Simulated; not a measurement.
Computed with an electronic-structure code, DFT PBE, scalar-relativistic, plane waves, PAW. Settings: cutoff 420 eV, Γ-centred meshes spaced at most about 0.3 Å⁻¹, and about 0.25 Å⁻¹ or finer for metals (2π included), Gaussian smearing. Spin is collinear in cells that carry moments; the others ran without spin or lost their moments.

Each guess is relaxed in cell and atoms at zero pressure, on a coarse mesh first where it starts far from rest and then on a converged one. The steps can't lower the symmetry of the start, but it can rise. Energies are static (0 K, no zero-point motion).

Two unrelaxed guesses for TaRu4:

A.

```
CELL_PARAMETERS angstrom
-1.52004 1.52004 7.60018
1.52004 -1.52004 7.60018
1.52004 1.52004 -7.60018
ATOMIC_POSITIONS crystal
Ta 0.00000 0.00000 0.00000
Ru 0.80000 0.80000 0.00000
Ru 0.40000 0.40000 0.00000
Ru 0.60000 0.60000 0.00000
Ru 0.20000 0.20000 0.00000
```

B.

```
CELL_PARAMETERS angstrom
2.71366 0.00000 0.00000
-1.35683 2.35010 0.00000
0.00000 0.00000 22.02817
ATOMIC_POSITIONS crystal
Ta 0.33333 0.66667 0.25000
Ta 0.66667 0.33333 0.75000
Ru 0.33333 0.66667 0.85000
Ru 0.33333 0.66667 0.05000
Ru 0.33333 0.66667 0.45000
Ru 0.33333 0.66667 0.65000
Ru 0.66667 0.33333 0.95000
Ru 0.66667 0.33333 0.15000
Ru 0.66667 0.33333 0.35000
Ru 0.66667 0.33333 0.55000
```

Problem. Which guess leads to the lower structure, and by how much?

Solution. B ends lower, by 85 meV/atom. A: I4/mmm at 14.0 Å³/atom → I4/mmm at 15.1 Å³/atom; B: P6_3/mmc at 14.0 Å³/atom → P6_3/mmc at 14.7 Å³/atom. Counting all near atoms (those within 1.25 times the shortest distance at each site; a plus sign parts nearer from farther groups; a slash parts the counts of unlike sites), the end of A has Ta 8+6, Ru 9+1/14 and the end of B has Ta 12, Ru 12. End of A. Conventional cell: a = 3.211 Å, c = 14.623 Å. Around Ta lie 8 Ru at 2.72 Å, 2 Ru at 3.10 Å and 4 Ta at 3.21 Å; Ru on its first site has 4 Ru at 2.53 Å, 5 Ru at 2.72–2.78 Å, 1 Ta at 3.10 Å and 4 Ru at 3.21 Å; around Ru on its second site lie 5 Ru at 2.72–2.78 Å, 4 Ta at 2.72 Å, 1 Ru at 3.00 Å and 4 Ru at 3.21 Å. End of B. Conventional cell: a = 2.770 Å, c = 22.078 Å. Ta is surrounded by 6 Ta at 2.77 Å and 6 Ru at 2.85 Å; Ru on its first site has 9 Ru at 2.65–2.77 Å and 3 Ta at 2.85 Å; Ru on its second site is surrounded by 12 Ru at 2.63–2.77 Å.

Ends held by symmetry can be saddle points. Even the lowest of the cells shown lies +0.03 eV/atom against the elements. Spin–orbit coupling, which can matter for Ta, is left out. The magnetic state reached may not be the lowest. Some types were kept out of the candidates beforehand, so the set may lack a known form.
